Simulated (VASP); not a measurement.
VASP 6.6.1, PBEsol single-point calculation, CdTe (distorted rocksalt)

INCAR

```
NSW = 0
NBANDS = 16
EDIFF = 1E-7
ENCUT = 520
GGA = PS
NELM = 120
PREC = Accurate
ISMEAR = -1
ISIF = 2
IBRION = -1
LWAVE = .FALSE.
SIGMA = 0.02
LASPH = .TRUE.
LCHARG = .FALSE.
LREAL = .FALSE.
```

KPOINTS

```
KPOINTS created by Atomic Simulation Environment
0
Gamma
6 6 6
0 0 0
```

POSCAR

```
Cd Te
 1.0000000000000000
     0.0322000000000000    3.0034000000000001    3.0895999999999999
     3.0287000000000002   -0.0435000000000000    3.1654000000000000
     2.9731000000000001    3.0234999999999999    0.0121000000000000
 Cd  Te
   1   1
Cartesian
  3.0406043300000003  6.0025751500000002  3.1230674000000005
  3.0473877400000000  3.0196432399999997  3.1798875700000004
```

VASP ran with the recommended PBE PAW datasets (18 valence electrons in the cell).

Command

```
mpirun -np 1 vasp_std
```

OSZICAR

```
N       E                     dE             d eps       ncg     rms          rms(c)
DAV:   1     0.100672369931E+03    0.10067E+03   -0.86037E+03  3656   0.100E+03
DAV:   2    -0.210169921536E+01   -0.10277E+03   -0.97106E+02  4376   0.241E+02
DAV:   3    -0.545956702678E+01   -0.33579E+01   -0.33521E+01  4344   0.449E+01
DAV:   4    -0.548349008364E+01   -0.23923E-01   -0.23922E-01  4984   0.345E+00
DAV:   5    -0.548374254011E+01   -0.25246E-03   -0.25245E-03  4560   0.269E-01    0.550E+00
DAV:   6    -0.520366181760E+01    0.28008E+00   -0.47881E-01  4408   0.845E+00    0.463E+00
DAV:   7    -0.518817453971E+01    0.15487E-01   -0.85828E-02  4448   0.206E+00    0.181E+00
DAV:   8    -0.518672375518E+01    0.14508E-02   -0.11258E-02  3920   0.126E+00    0.488E-01
DAV:   9    -0.518630510781E+01    0.41865E-03   -0.18411E-03  4520   0.500E-01    0.649E-02
DAV:  10    -0.518625901285E+01    0.46095E-04   -0.19023E-04  4304   0.161E-01    0.447E-02
DAV:  11    -0.518626310438E+01   -0.40915E-05   -0.28906E-05  4392   0.330E-02    0.151E-02
DAV:  12    -0.518626415012E+01   -0.10457E-05   -0.61910E-06  3944   0.199E-02    0.493E-03
DAV:  13    -0.518626349548E+01    0.65464E-06   -0.86027E-07  4104   0.876E-03    0.295E-03
DAV:  14    -0.518626346621E+01    0.29275E-07   -0.12100E-07  3776   0.210E-03
   1 F= -.51862635E+01 E0= -.51851531E+01  d E =-.222074E-02
```

From OUTCAR

```
k-points           NKPTS =    112   k-points in BZ     NKDIM =    112   number of bands    NBANDS=     16

   NELECT =      18.0000    total number of electrons

   dimension x,y,z NGX =    32 NGY =   36 NGZ =   32
   dimension x,y,z NGXF=    64 NGYF=   72 NGZF=   64

  energy-cutoff  :      520.00
  volume of cell :       56.54
      direct lattice vectors                 reciprocal lattice vectors
     0.032200000  3.003400000  3.089600000    -0.169284024  0.165804824  0.164251922
     3.028700000 -0.043500000  3.165400000     0.164578426 -0.162460158  0.156212265
     2.973100000  3.023500000  0.012100000     0.170526476  0.163702588 -0.160912515

 k-points in reciprocal lattice and weights: KPOINTS created by Atomic Simulation Env
   0.00000000  0.00000000  0.00000000       0.005
   0.16666667  0.00000000 -0.00000000       0.009
   0.33333333 -0.00000000  0.00000000       0.009
   0.50000000  0.00000000  0.00000000       0.005
   0.00000000  0.16666667  0.00000000       0.009
   0.16666667  0.16666667  0.00000000       0.009
   0.33333333  0.16666667  0.00000000       0.009
   0.50000000  0.16666667 -0.00000000       0.009
   ...

 E-fermi :   3.9034

 k-point     1 :       0.0000    0.0000    0.0000
  band No.  band energies     occupation
      1      -7.8087      2.00000
      2      -4.4352      2.00000
      3      -4.4046      2.00000
      4      -4.3997      2.00000
      5      -4.3721      2.00000
      6      -4.3551      2.00000
      7       3.1903      2.00000
      8       3.3826      2.00000
      9       3.6276      2.00000
     10       4.1303      0.00002
     11      10.6378      0.00000
     12      10.9368      0.00000
     13      11.0185      0.00000
     14      11.1984      0.00000
     15      11.6210      0.00000
     16      12.0471      0.00000

 k-point     2 :       0.1667    0.0000   -0.0000
  band No.  band energies     occupation
      1      -7.5821      2.00000
      2      -4.4745      2.00000
      3      -4.4398      2.00000
      4      -4.3918      2.00000
      5      -4.3639      2.00000
      6      -4.3432      2.00000
      7       1.4435      2.00000
      8       3.3912      2.00000
      9       3.4785      2.00000
     10       5.8756      0.00000
     11       9.2554      0.00000
     12       9.8183      0.00000
     13      10.1907      0.00000
     14      11.2584      0.00000
     15      11.4811      0.00000
     16      11.7804      0.00000

 k-point     3 :       0.3333   -0.0000    0.0000
  band No.  band energies     occupation
      1      -7.0263      2.00000
      2      -4.5599      2.00000
      3      -4.5189      2.00000
      4      -4.4240      2.00000
      5      -4.3162      2.00000
      6      -4.3026      2.00000
      7      -0.4777      2.00000
      8       3.5383      2.00000
      9       3.7255      1.99973
     10       6.4847      0.00000
     11       8.0026      0.00000
     12       8.5075      0.00000
     13       8.8488      0.00000
     14      12.1488      0.00000
     15      13.0469      0.00000
     16      13.3183      0.00000

 k-point     4 :       0.5000    0.0000    0.0000
  band No.  band energies     occupation
      1      -6.6594      2.00000
      2      -4.6039      2.00000
      3      -4.5604      2.00000
      4      -4.4653      2.00000
      5      -4.2907      2.00000
      6      -4.2804      2.00000
      7      -1.2908      2.00000
      8       3.6323      2.00000
      9       3.8978      1.13753
     10       6.3094      0.00000
     11       7.5413      0.00000
     12       7.9029      0.00000
     13       8.5154      0.00000
     14      14.0294      0.00000
     15      14.9534      0.00000
     16      15.1637      0.00000

 k-point     5 :       0.0000    0.1667    0.0000
  band No.  band energies     occupation
      1      -7.5992      2.00000
      2      -4.4758      2.00000
      3      -4.4344      2.00000
      4      -4.3986      2.00000
      5      -4.3584      2.00000
      6      -4.3433      2.00000
      7       1.2458      2.00000
      8       3.4914      2.00000
      9       3.6600      1.99999
     10       5.9023      0.00000
     11       9.3463      0.00000
     12       9.8456      0.00000
     13      10.2614      0.00000
     14      11.4104      0.00000
     15      11.7317      0.00000
     16      11.8697      0.00000

 k-point     6 :       0.1667    0.1667    0.0000
  band No.  band energies     occupation
      1      -7.5667      2.00000
      2      -4.4302      2.00000
      3      -4.4234      2.00000
      4      -4.4187      2.00000
      5      -4.3474      2.00000
      6      -4.3328      2.00000
      7       1.7993      2.00000
      8       2.8344      2.00000
      9       2.9897      2.00000
     10       6.0828      0.00000
     11       8.4053      0.00000
     12       9.5063      0.00000
     13      10.9754      0.00000
     14      11.2049      0.00000
     15      13.1542      0.00000
     16      13.3510      0.00000

 k-point     7 :       0.3333    0.1667    0.0000
  band No.  band energies     occupation
      1      -7.1869      2.00000
      2      -4.4660      2.00000
      3      -4.4297      2.00000
      4      -4.4211      2.00000
      5      -4.3004      2.00000
      6      -4.2937      2.00000
      7       0.2886      2.00000
      8       2.7976      2.00000
      9       2.8794      2.00000
     10       5.6639      0.00000
     11       8.2846      0.00000
     12       9.4957      0.00000
     13      10.3296      0.00000
     14      11.3940      0.00000
     15      13.5896      0.00000
     16      14.1629      0.00000

 k-point     8 :       0.5000    0.1667   -0.0000
  band No.  band energies     occupation
      1      -6.7648      2.00000
      2      -4.5494      2.00000
      3      -4.4477      2.00000
      4      -4.4023      2.00000
      5      -4.2732      2.00000
      6      -4.2376      2.00000
      7      -0.9390      2.00000
      8       2.3235      2.00000
      9       3.2072      2.00000
     10       5.9320      0.00000
     11       7.9616      0.00000
     12       9.0732      0.00000
     13      10.4018      0.00000
     14      11.9413      0.00000
     15      15.0643      0.00000
     16      15.3511      0.00000

 k-point     9 :      -0.3333    0.1667   -0.0000
  band No.  band energies     occupation
      1      -6.7966      2.00000
      2      -4.5882      2.00000
      3      -4.4983      2.00000
      4      -4.3912      2.00000
      5      -4.2936      2.00000
      6      -4.2657      2.00000
      7      -0.7701      2.00000
      8       2.0014      2.00000
      9       3.8199      1.96967
     10       6.8117      0.00000
     11       7.8539      0.00000
     12       8.3924      0.00000
     13      10.1596      0.00000
     14      12.7358      0.00000
     15      13.1611      0.00000
     16      15.0893      0.00000

 k-point    10 :      -0.1667    0.1667    0.0000
  band No.  band energies     occupation
      1      -7.2542      2.00000
      2      -4.5506      2.00000
      3      -4.4789      2.00000
      4      -4.3864      2.00000
      5      -4.3304      2.00000
      6      -4.3251      2.00000
      7       0.2648      2.00000
      8       2.5627      2.00000
      9       3.9893      0.02683
     10       7.2533      0.00000
     11       8.2710      0.00000
     12       8.8290      0.00000
     13       9.4475      0.00000
     14      11.7240      0.00000
     15      12.4320      0.00000
     16      13.8036      0.00000

 k-point    11 :      -0.0000    0.3333   -0.0000
  band No.  band energies     occupation
      1      -7.0890      2.00000
      2      -4.5571      2.00000
      3      -4.5012      2.00000
      4      -4.4229      2.00000
      5      -4.3173      2.00000
      6      -4.3109      2.00000
      7      -0.6617      2.00000
      8       3.7597      1.99848
      9       3.8187      1.97140
     10       6.7167      0.00000
     11       8.3356      0.00000
     12       8.6468      0.00000
     13       9.0237      0.00000
     14      12.1170      0.00000
     15      13.0677      0.00000
     16      13.3632      0.00000

 k-point    12 :       0.1667    0.3333    0.0000
  band No.  band energies     occupation
      1      -7.2268      2.00000
      2      -4.4659      2.00000
      3      -4.4261      2.00000
      4      -4.4077      2.00000
      5      -4.3085      2.00000
      6      -4.2991      2.00000
      7       0.1577      2.00000
      8       2.8527      2.00000
      9       2.9174      2.00000
     10       5.8512      0.00000
     11       8.6589      0.00000
     12       9.6289      0.00000
     13      10.5061      0.00000
     14      11.5565      0.00000
     15      13.7721      0.00000
     16      14.0775      0.00000

 ...

  Total       -0.4562332     -0.5094123     -1.0072611      0.0458382      0.1022071     -0.1535294
  in kB      -12.9285847    -14.4355564    -28.5434311      1.2989488      2.8963121     -4.3506655
  external PRESSURE =     -18.6358574 kB  Pullay stress =       0.0000000 kB

 POSITION                                       TOTAL-FORCE (eV/Angst)
 -----------------------------------------------------------------------------------
      3.04060      6.00258      3.12307        -0.009463      0.058144     -0.001622
      3.04739      3.01964      3.17989         0.009463     -0.058144      0.001622
 -----------------------------------------------------------------------------------
    total drift:                               -0.000039     -0.000171     -0.000058

  FREE ENERGIE OF THE ION-ELECTRON SYSTEM (eV)
  ---------------------------------------------------
  free  energy   TOTEN  =        -5.1862634662 eV

  energy  without entropy=       -5.1840427249  energy(sigma->0) =       -5.18515310
```

```json
{"gap between bands v and c on the k mesh": "-1.58 eV (bands overlap: a metal)", "least direct gap on the k mesh": "0.48 eV", "pressure": "-1.9 GPa", "largest force": "0.06 eV/Å"}
```

Band v is the last that the valence electrons fill when counted band by band, and c is the next.

The run took about 2 min on one core of a shared host (Intel Xeon Platinum 8488C) and held 0.25 GiB at most.
